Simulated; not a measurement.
# Coordination and ¹³³Cs quadrupole coupling in CsCdCl3

Cell: a structure deposited in the COD whose atoms were relaxed with PBE, the cell held.

Space group P6_3/mmc (No. 194); a = 7.4180, c = 18.3900 Å, γ = 120.00°.

| site | Wyckoff | site symmetry | x | y | z |
| --- | --- | --- | --- | --- | --- |
| Cs1 | 4f | 3m. | 0.3333 | 0.6667 | 0.0860 |
| Cs5 | 2b | -6m2 | 0.0000 | 0.0000 | 0.2500 |
| Cd7 | 4f | 3m. | 0.3333 | 0.6667 | 0.8388 |
| Cd11 | 2a | -3m. | 0.0000 | 0.0000 | 0.0000 |
| Cl13 | 6h | mm2 | 0.5037 | 0.0073 | 0.2500 |
| Cl19 | 12k | .m. | 0.8342 | 0.6684 | 0.0820 |

One atom of each set is listed.

Computed with an electronic-structure code: DFT, r2SCAN, plane waves and PAW, scalar-relativistic, 500 eV cutoff, Γ-centred 5×5×2 k-points, Fermi–Dirac smearing 0.02 eV.

Q(¹³³Cs) = -3.430 mb.

Question: Order the Cs environments from the weakest to the strongest quadrupole coupling.
A. Cs1: 12 Cl at 3.71–3.76 Å
B. Cs5: 12 Cl at 3.71–3.75 Å

Answer: A (0.060 MHz, η = 0.00), B (0.078 MHz, η = 0.00).

An axis of threefold or higher order runs through Cs1 and Cs5, so V_zz lies along it and η is zero.

Without spin–orbit coupling (the program notes it for Cs) the gradients can shift by some per cent, and by up to a factor of two, as the program warns.

The run behind this (30 atoms in its input) took 6 min (wall time) on one thread of Intel Xeon Platinum 8488C (Sapphire Rapids). Command: `dft run input.yaml --threads 1 --pin off --max-ram 3072MiB --backend cpu --events-out ev --progress --plain --runs-dir out`. The host was shared, and the program was a development build.
